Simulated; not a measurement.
Level of theory: DFT PBE, scalar-relativistic, plane waves, PAW. Settings: cutoff 420 eV, Γ-centred meshes spaced at most about 0.3 Å⁻¹, and about 0.25 Å⁻¹ or finer for metals (2π included), Gaussian smearing. Collinear spin in cells that started with moments and kept them past the coarse steps, no spin elsewhere.

These are static total energies at zero pressure.

Two forms of ScTiSe were relaxed alike.

A. (no spin)

```yaml
crystal:
  lattice:
    - [4.36291, 0.00000, 0.00000]
    - [-2.18145, 3.77839, 0.00000]
    - [0.00000, 0.00000, 3.54521]
  atoms:
    - { symbol: Sc, position: [0.00000, 0.00000, 0.00000] }
    - { symbol: Ti, position: [0.33333, 0.66667, 0.50000] }
    - { symbol: Se, position: [0.66667, 0.33333, 0.50000] }
```

B. (site moments Sc 0.3 (×2) μB)

```yaml
crystal:
  lattice:
    - [3.81576, 0.00000, 0.00000]
    - [0.00000, 3.81576, 0.00000]
    - [0.00000, 0.00000, 7.31251]
  atoms:
    - { symbol: Sc, position: [0.00000, 0.00000, 0.00000] }
    - { symbol: Sc, position: [0.50000, 0.50000, 0.00000] }
    - { symbol: Ti, position: [0.00000, 0.50000, 0.36318] }
    - { symbol: Ti, position: [0.50000, 0.00000, 0.63682] }
    - { symbol: Se, position: [0.00000, 0.50000, 0.71682] }
    - { symbol: Se, position: [0.50000, 0.00000, 0.28318] }
```

**Question.** Which would you expect to be lower, and how large is the difference?

**Answer.** B is lower, by 148 meV/atom. A has space group P-6m2 (No. 187), 19.5 Å³/atom and no gap on its mesh; B has space group P4/nmm (No. 129), 17.7 Å³/atom and no gap. Counting Se atoms around Sc and Ti (those within 1.25 times the shortest such distance or 1.15 times the sum of covalent radii, 1.27 where that leaves under three), A has Sc 6, Ti 3 and B has Sc 4, Ti 5. Their magnetic states differ too, which can make part of the margin. The denser one is the lower, and pressure would at first widen the difference. Both come from invented guesses. A third cell relaxed alike, in P6_3mc, lies 103 meV/atom below the lower of the two.

In P-6m2 an odd number of electrons in the primitive cell allows no gap without spin; a larger cell or a magnetic state could open one. Another magnetic order may lie lower. Cells relaxed within their symmetry can be saddle points.

Run times: 3 of the runs behind this (PBE cell relaxation; inputs of 3 to 6 atoms) took 3.5 to 16 min of wall time each, on one thread of Intel Xeon at 2.5 GHz (Skylake/Cascade Lake). Launch command: `dft run input.yaml --threads 1 --pin off --max-ram 2560MiB --backend cpu --events-out ev --progress --plain --runs-dir out`. The hosts were shared, so the times are rough. The program was a development build.
